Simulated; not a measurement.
input.yaml

```yaml
crystal:
  lattice:
    - [0.0, 2.6096620394, 2.6096620394]
    - [2.6096620394, 0.0, 2.6096620394]
    - [2.6096620394, 2.6096620394, 0.0]
  atoms:
    - { symbol: Yb, position: [0.0, 0.0, 0.0] }
hamiltonian:
  xc: r2scan
  pseudopotentials:
    kind: paw
    paw:
      Yb: "pseudopotentials/Yb.paw"
basis:
  ecutwfc: 500
  fft_grid_basis: typed
kpoints:
  mp_grid: { grid: [10, 10, 10], shift: [0, 0, 0] }
magnetization:
  spin_polarized: false
scf:
  occupations: { method: cold, width: 1.0 }
  lower_state_search: "off"
output:
  stress: true
```

Output

```
band count auto-derived: 17, from the close of a first SCF at 16 (N_el = 24.0; filled up to band 12; 16 by the electrons, moments and atoms)
Engine: dft, aarch64-unknown-linux-gnu
Pseudopotentials: kind: paw
Pseudopotential: Yb, paw, valence charge 24, recommended cutoff 500 eV (meta_gga) 
Functional definition: r2SCAN
  parameter k0 = 0.174
  parameter k1 = 0.065
  parameter a1 = 4.9479
  exchange = r2scan_x(k0 = k0, k1 = k1, a1 = a1)
  correlation = r2scan_c
Crystal: 1 atoms, lattice volume = 35.545 Å³
Basis set: ecut = 500 eV, 893 PW (Γ), exchange–correlation on 108×108×108 points (64 copies of the dense FFT grid, shifted against one another)
Bands: 16, of which v1, the nominal top of the filled ones, is band 12 counted from 1 (11 counted from 0)
Symmetry: 48 space group operations
Space group: Fm-3m (ITA 225), of the structure as read, at distance tolerance 3.3e-5 Å
k-points: 47 of 1000
Non-local potential: Yb, projectors of the file, l = 0: 3, l = 1: 2, l = 2: 2, l = 3: 3
PAW form: soft (Blöchl's): semilocal exchange-correlation on the pseudo side does not see the compensation charge
PAW frozen core: Yb, regenerated for the run's functional (the file was generated under x = pbe(κ = 0.804, μ = 0.2195149727645171), c = pbe(β = 0.06672455060314922))
PAW one-centre angular grid: Yb, 2702 points (default); XC on 160 Gauss nodes
Initial density: superposition of atomic densities (chi_scale 0.1, normalization cell)
Initial wavefunctions: pseudopotential atomic-orbital guess
Functional: x = r2scan, c = r2scan; τ floored in thin density (d = 2e-4 eV/Å³)
SCF iter   1: F=—  HF=-13804.846103 eV  |F-HF|=—  |Δ(HF+E_count)|=         —  Δρ=5.52e-2  dr2=8.74e-1  dr2_τ=1.42e-3  ethr=3.10e-3  ⟨swp⟩=3.7  Hψ=3201  notcnv=0
SCF iter   2: F=—  HF=-13808.375003 eV  |F-HF|=—  |Δ(HF+E_count)|=    3.53e0  S|Δr|=    0.00e0  Δρ=4.66e-1  dr2=6.22e1  dr2_τ=9.05e-2  ethr=3.10e-3  ⟨swp⟩=4.2  Hψ=2523  notcnv=0  recentre
SCF iter   3: F=—  HF=-13804.827491 eV  |F-HF|=—  |Δ(HF+E_count)|=    3.55e0  S|Δr|=    0.00e0  Δρ=1.96e-2  dr2=1.07e-1  dr2_τ=2.74e-3  ethr=3.10e-3  ⟨swp⟩=2.9  Hψ=2271  notcnv=0
SCF iter   4: F=—  HF=-13804.831904 eV  |F-HF|=—  |Δ(HF+E_count)|=   4.41e-3  S|Δr|=    0.00e0  Δρ=1.59e-2  dr2=8.07e-2  dr2_τ=1.21e-3  ethr=4.44e-4  ⟨swp⟩=2.0  Hψ=1462  notcnv=0
SCF iter   5: F=—  HF=-13804.832135 eV  |F-HF|=—  |Δ(HF+E_count)|=   2.31e-4  S|Δr|=    0.00e0  Δρ=2.40e-3  dr2=1.81e-3  dr2_τ=2.48e-4  ethr=3.36e-4  ⟨swp⟩=1.0  Hψ=1048  notcnv=0
SCF iter   6: F=—  HF=-13804.832552 eV  |F-HF|=—  |Δ(HF+E_count)|=   4.17e-4  S|Δr|=    0.00e0  Δρ=9.77e-4  dr2=3.11e-4  dr2_τ=1.98e-5  ethr=7.54e-6  ⟨swp⟩=2.5  Hψ=1428  notcnv=0
...
  Σ components = -13804.832889   (vs F -13804.832889, Δ=0.00e0)
--- Band table (eV; the first three rows and the last of 47) ---
  k-point 0: bands = ["-42.8253", "-14.3363", "-14.3363", "-14.3363", "5.2956", "9.7967", "9.8472", "9.8472", "9.8472", "9.8939", "9.8939", "9.8939", "13.8574", "13.8574", "13.8574", "16.0744"]
  k-point 1: bands = ["-42.8236", "-14.3711", "-14.3408", "-14.3408", "5.5385", "9.8003", "9.8435", "9.8525", "9.8525", "9.8828", "9.8828", "9.8943", "13.5150", "13.9740", "13.9740", "15.9291"]
  k-point 2: bands = ["-42.8190", "-14.4608", "-14.3526", "-14.3526", "6.2280", "9.8092", "9.8364", "9.8516", "9.8516", "9.8725", "9.8725", "9.8951", "12.7682", "14.1320", "14.1320", "15.8328"]
  k-point 46: bands = ["-42.8011", "-14.5959", "-14.5332", "-14.4658", "9.7666", "9.8054", "9.8057", "9.8388", "9.8675", "9.8843", "9.9419", "10.4656", "11.3011", "11.7675", "14.2224", "18.1078"]
Bands: 17, of which v1, the nominal top of the filled ones, is band 12 counted from 1 (11 counted from 0)
Initial density: handed on by an earlier stage of this run
iter 1 solved again at ethr=1.17e-9 eV; its pass at ethr=3.10e-3 eV (dr2=2.81e-7 eV) is discarded
SCF iter   1: F=—  HF=-13804.832889 eV  |F-HF|=—  |Δ(HF+E_count)|=         —  Δρ=3.61e-6  dr2=4.41e-9  dr2_τ=1.57e-11  ethr=1.17e-9  ⟨swp⟩=5.4  Hψ=7483  notcnv=0
SCF iter   2: F=—  HF=-13804.832889 eV  |F-HF|=—  |Δ(HF+E_count)|=   3.85e-8  S|Δr|=    0.00e0  Δρ=2.38e-5  dr2=1.61e-7  dr2_τ=1.72e-10  ethr=1.84e-11  ⟨swp⟩=4.8  Hψ=2884  notcnv=0
SCF iter   3: F=-13804.832889 eV  HF=-13804.832889 eV  |F-HF|=8.00e-11  |Δ(HF+E_count)|=   1.13e-8  S|Δr|=    0.00e0  Δρ=7.85e-7  dr2=2.42e-10  dr2_τ=5.46e-12  ethr=1.84e-11  ⟨swp⟩=3.0  Hψ=3058  notcnv=0
SCF 2 converged in 3 iterations: F = -13804.832889 eV  dr2 = 2.42e-10
SCF converged after 17 iterations (14 of them on 16 bands)
Stability not checked: this state was not tested for a lower state beside it, because cold or Methfessel-Paxton smearing, or corrected tetrahedra, fill the levels in a way that the test cannot read (fill_not_monotonic; see scf.lower_state_search)
Free energy (F): -13804.832889 eV
Harris-Foulkes:  -13804.832889 eV  (|F-HF|=8.00e-11)
Internal energy: -13805.656664 eV  (E = F + TS)
E sigma→0 (E₀):  -13805.107481 eV
Entropy (-TS):   0.823775 eV (823.775 meV/atom)
Fermi energy:    10.737043 eV
Step filling:    the computed levels leave a gap of 0.0263 eV = 0.0 smearing widths at the electron count; against every level under it full and every level over it empty, smearing changes F+E_penalty+E_count by +1060.102 meV and its σ→0 estimate by +785.511 meV
--- Per-component energies (eV) ---
  E_band       = -16.740334
  E_kinetic    = 355.724343
  E_local      = -6253.212812  (includes V_loc(G=0)·N_el)
  E_nonlocal   = 539.102373
  E_hartree    = 2715.164236
  E_xc         = -160.675301
  E_vxc        = -229.145025  (∫ρ·V_xc dr)
  E_paw        = -7359.632803  (= ΣΔE_a)
  E_vpaw       = 126.230476  (= ΣTr[D̂ρ^β])
  E_aug_tail   = 0.000002  (compensation charges beyond the density's cutoff)
  E_vtau       = 14.233105  (kinetic-family band-sum trace: ∫τ·v_τ [+ j·A + Jᵃ·Aᵃ] dr)
  E_ewald      = -3642.975907
  E_core_change = 0.849206  (= ΣΔE_core)
  E_smearing   = 0.823775  (= −TS)
  E_closure    = 0.000000  (closes the sum)
  Σ components = -13804.832889   (vs F -13804.832889, Δ=0.00e0)
--- Stress (GPa, compression-positive) ---
       -0.037959       0.000000       0.000000
        0.000000      -0.037959      -0.000000
       -0.000000       0.000000      -0.037959
  P = ⅓ Tr σ = -0.0380 GPa (-0.380 kbar)
--- Band table (eV; the first three rows and the last of 47) ---
  k-point 0: bands = ["-42.8253", "-14.3363", "-14.3363", "-14.3363", "5.2956", "9.7967", "9.8472", "9.8472", "9.8472", "9.8940", "9.8940", "9.8940", "13.8574", "13.8574", "13.8574", "16.0744", "16.0744"]
  k-point 1: bands = ["-42.8235", "-14.3711", "-14.3408", "-14.3408", "5.5385", "9.8003", "9.8435", "9.8525", "9.8525", "9.8828", "9.8828", "9.8943", "13.5150", "13.9740", "13.9740", "15.9291", "15.9291"]
  k-point 2: bands = ["-42.8190", "-14.4607", "-14.3525", "-14.3525", "6.2280", "9.8092", "9.8365", "9.8516", "9.8516", "9.8725", "9.8725", "9.8951", "12.7682", "14.1320", "14.1320", "15.8328", "15.8328"]
  k-point 46: bands = ["-42.8010", "-14.5959", "-14.5331", "-14.4658", "9.7666", "9.8054", "9.8057", "9.8388", "9.8675", "9.8844", "9.9419", "10.4656", "11.3011", "11.7675", "14.2224", "18.1078", "18.5172"]
```

Command:

```sh
dft run input.yaml --threads 2 --pin off --max-ram 5120MiB --backend cpu --events-out ev --progress --plain --runs-dir out
```

On 2 threads of Arm Neoverse V2 (shared host) this took about 4.3 s of wall time and 8.1 s of CPU time, with 0.37 GiB at the peak.
